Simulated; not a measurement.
Two free-standing sheets computed with an electronic-structure code: PbF2 (2H monolayer, relaxed with r2SCAN, a = 3.698 Å); WGe2P4 (MoSi2N4-type monolayer, relaxed with r2SCAN, a = 3.530 Å). Levels count from the vacuum; they are Kohn-Sham or hybrid levels of free sheets, without interface dipoles, strain from stacking or quasiparticle shifts. Simulated, non-magnetic, generated structures, which need not be known phases.

```tsv
level	PbF2 valence top (eV)	PbF2 conduction bottom (eV)	WGe2P4 valence top (eV)	WGe2P4 conduction bottom (eV)
PBE	-7.87	-4.33	-5.32	-4.85
r2SCAN	-8.19	-4.31	-5.46	-4.94
HSE06	-8.80	-4.17	-5.59	-4.86
PBE0	-9.18	-3.83	-5.88	-4.59
```

**Question.** Work out the band offsets of the pair with HSE06.

**Answer.** Valence offset: -5.59 − (-8.80) = 3.21 eV, with WGe2P4 on top. Conduction offset: |-4.17 − (-4.86)| = 0.69 eV, with WGe2P4 lower.

**Question.** Which type of alignment is that, and where do carriers collect?

**Answer.** Type I: both edges of WGe2P4 lie inside the gap of PbF2, so electrons and holes collect in WGe2P4. All levels in the table give this type.

**Question.** What is the lattice mismatch?

**Answer.** (3.530 − 3.698)/3.698 = -4.5 %, so a stack forms a moiré pattern or strains both layers.

**Question.** Do the edges of WGe2P4 straddle the water redox levels at pH 0, −4.44 and −5.67 eV?

**Answer.** The conduction bottom, -4.86 eV, lies 0.42 eV below H⁺/H₂, and the valence top, -5.59 eV, 0.08 eV above O₂/H₂O: no.

Spin-orbit coupling is left out; in compounds of Pb, Bi, Tl or Hg it can lower a gap by up to about 1 eV, split its edges or invert the bands.

The meshes of the hybrids are coarse, so their gaps aren't converged to the digits shown.

For some runs the program warns that the potential is rough where the density is thin, which bears on empty states near the vacuum.

Run times: 12 timed runs behind this (inputs of 3 to 7 atoms) needed 8.5 s to 11 min of wall time each (median 27 s), on 2 to 4 threads of AMD EPYC 7R13 (Zen 3) or AMD EPYC 7R43 (Zen 3), plus one NVIDIA H100 GPU for 4 of the runs. Of these: PBE band structure (2 runs), 8.5 to 14 s each on 2 to 4 threads; PBE0 single point (2 runs), 37 s to 11 min each on 2 to 4 threads, plus one NVIDIA H100 GPU for one of the runs. The times give a sense of scale, and aren't a controlled comparison. The hosts were shared with other jobs. The program was a development build.
